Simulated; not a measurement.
# Quadrupolar parameters in Ti6O

The cell is a COD entry whose atoms were relaxed with PBE, the cell held.

```cif
data_Ti6O
_symmetry_space_group_name_H-M 'P-31c'
_symmetry_Int_Tables_number 163
_cell_length_a 5.1400
_cell_length_b 5.1400
_cell_length_c 9.4800
_cell_angle_alpha 90.000
_cell_angle_beta 90.000
_cell_angle_gamma 120.000
loop_
_atom_site_label
_atom_site_type_symbol
_atom_site_symmetry_multiplicity
_atom_site_Wyckoff_symbol
_atom_site_fract_x
_atom_site_fract_y
_atom_site_fract_z
Ti Ti 12 i 0.6681 0.0045 0.1193
O O 2 d 0.3333 0.6667 0.7500
```

One atom of each set is listed.

All values are calculated (DFT, r2SCAN, plane waves and PAW (field gradients read without the response of the frozen cores, which leaves them typically 4 to 6 % off), scalar-relativistic, 500 eV cutoff, Γ-centred 8×8×4 k-points, Fermi–Dirac smearing 0.05 eV), not measured.

Conventions: |V_zz| ≥ |V_yy| ≥ |V_xx|, η = (V_xx − V_yy)/V_zz, C_Q = eQV_zz/h. ν_Q = 3|C_Q|/[2I(2I − 1)].

⁴⁷Ti: I = 5/2, Q = 302.0 mb; 17O: I = 5/2, Q = -25.58 mb. Quadrupole moments are those of Pyykkö's year-2017 table.

Problem. Which values are expected at the nuclei?

Solution. 

```json
{"site": "Ti", "atoms": "12", "first shell": "1 O at 2.10 Å", "C_Q (MHz)": "-16.6", "η": "0.41", "ν_Q (MHz)": "2.50"}
{"site": "O", "atoms": "2", "first shell": "6 Ti at 2.10 Å", "C_Q (MHz)": "0.145", "η": "0.00", "ν_Q (MHz)": "0.022"}
```

An axis of threefold or higher order runs through O, so V_zz lies along it and η is zero.

The run finds no gap above 0.1 eV (a metal, or nearly one), so the gradients can move by 10 % or more with the k-mesh. Semilocal functionals can leave a metal where correlation in the d or f shell opens a gap in the real compound, and that would change the values at and beside Ti.

Time and hardware: the run behind this (14 atoms in its input) needed 28 s on one thread of AMD EPYC 9R45 (Zen 5), with a peak memory of 1.3 GiB. Command: `dft run input.yaml --threads 1 --pin off --max-ram 3072MiB --backend cpu --events-out ev --progress --plain --runs-dir out`. The host was shared, so the time is rough. The program was a development build.
